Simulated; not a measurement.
Theory: DFT PBE, scalar-relativistic, plane waves, PAW. Settings: cutoff 420 eV, Γ-centred meshes spaced at most about 0.3 Å⁻¹, and about 0.25 Å⁻¹ or finer for metals (2π included), Gaussian smearing. No spin polarisation.

Each guess is relaxed in cell and atoms at zero pressure, on a coarse mesh first where it starts far from rest and then on a converged one. The steps can't lower the symmetry of the start, but it can rise. Energies are static (0 K, no zero-point motion).

Two unrelaxed guesses for BaHf3H2:

Guess 1.

```cif
data_structure
_symmetry_space_group_name_H-M 'P6/mmm'
_symmetry_Int_Tables_number 191
_cell_length_a 6.0986
_cell_length_b 6.0986
_cell_length_c 3.2707
_cell_angle_alpha 90.000
_cell_angle_beta 90.000
_cell_angle_gamma 120.000
_cell_volume 105.35
loop_
_atom_site_label
_atom_site_type_symbol
_atom_site_symmetry_multiplicity
_atom_site_Wyckoff_symbol
_atom_site_fract_x
_atom_site_fract_y
_atom_site_fract_z
_atom_site_occupancy
Ba1 Ba 1 a 0.00000 0.00000 0.00000 1
Hf1 Hf 3 g 0.50000 0.00000 0.50000 1
H1 H 2 c 0.33333 0.66667 0.00000 1
```

Guess 2.

```cif
data_structure
_symmetry_space_group_name_H-M 'P4/mmm'
_symmetry_Int_Tables_number 123
_cell_length_a 4.7935
_cell_length_b 4.7935
_cell_length_c 7.6714
_cell_angle_alpha 90.000
_cell_angle_beta 90.000
_cell_angle_gamma 90.000
_cell_volume 176.27
loop_
_atom_site_label
_atom_site_type_symbol
_atom_site_symmetry_multiplicity
_atom_site_Wyckoff_symbol
_atom_site_fract_x
_atom_site_fract_y
_atom_site_fract_z
_atom_site_occupancy
Ba1 Ba 1 c 0.50000 0.50000 0.00000 1
Hf1 Hf 1 a 0.00000 0.00000 0.00000 1
Hf2 Hf 1 d 0.50000 0.50000 0.50000 1
Hf3 Hf 1 b 0.00000 0.00000 0.50000 1
H1 H 2 e 0.50000 0.00000 0.50000 1
```

Question: Which guess leads to the lower structure, and by how much?

Answer: Guess 1 ends lower, by 0.37 eV/atom. Guess 1: P6/mmm at 17.6 Å³/atom → P6/mmm at 18.0 Å³/atom; Guess 2: P4/mmm at 29.4 Å³/atom → P4/mmm at 19.6 Å³/atom. Counting H atoms around Ba and Hf (those within 1.25 times the shortest such distance or 1.15 times the sum of covalent radii, 1.27 where that leaves under three; the shortest distance is added where it exceeds 1.18 times the sum of covalent radii; a slash parts the counts of unlike sites), the end of guess 1 has Ba 6 from 3.7 Å, Hf 4 and the end of guess 2 has Ba 8 from 3.8 Å, Hf 4/8 from 3.8 Å. End of guess 1. Conventional cell: a = 6.374 Å, c = 3.077 Å. Around Ba lie 2 Ba at 3.08 Å and 12 Hf at 3.54 Å; Hf has 4 H at 2.40 Å, 6 Hf at 3.08–3.19 Å and 4 Ba at 3.54 Å; H has 6 Hf at 2.40 Å. End of guess 2. Conventional cell: a = 4.336 Å, c = 6.265 Å. Ba is surrounded by 6 Hf at 3.07–3.13 Å, 8 H at 3.81 Å and 4 Ba at 4.34 Å; Hf on its first site is surrounded by 4 Ba at 3.07 Å and 2 Hf at 3.13 Å; H is surrounded by 4 Hf at 2.17 Å; 2 more sites not described.

Ends held by symmetry can be saddle points. Neither end is the lowest form computed: that has space group I4/mmm (No. 139) and lies 124 meV/atom below the better end. Even the lowest of the cells shown lies +0.37 eV/atom against the elements. Spin–orbit coupling, which can matter for Hf, is left out. With hydrogen, zero-point motion can shift such differences by 10 meV/atom or more. Some candidate types were left out of the draw beforehand, so a known form may be missing.
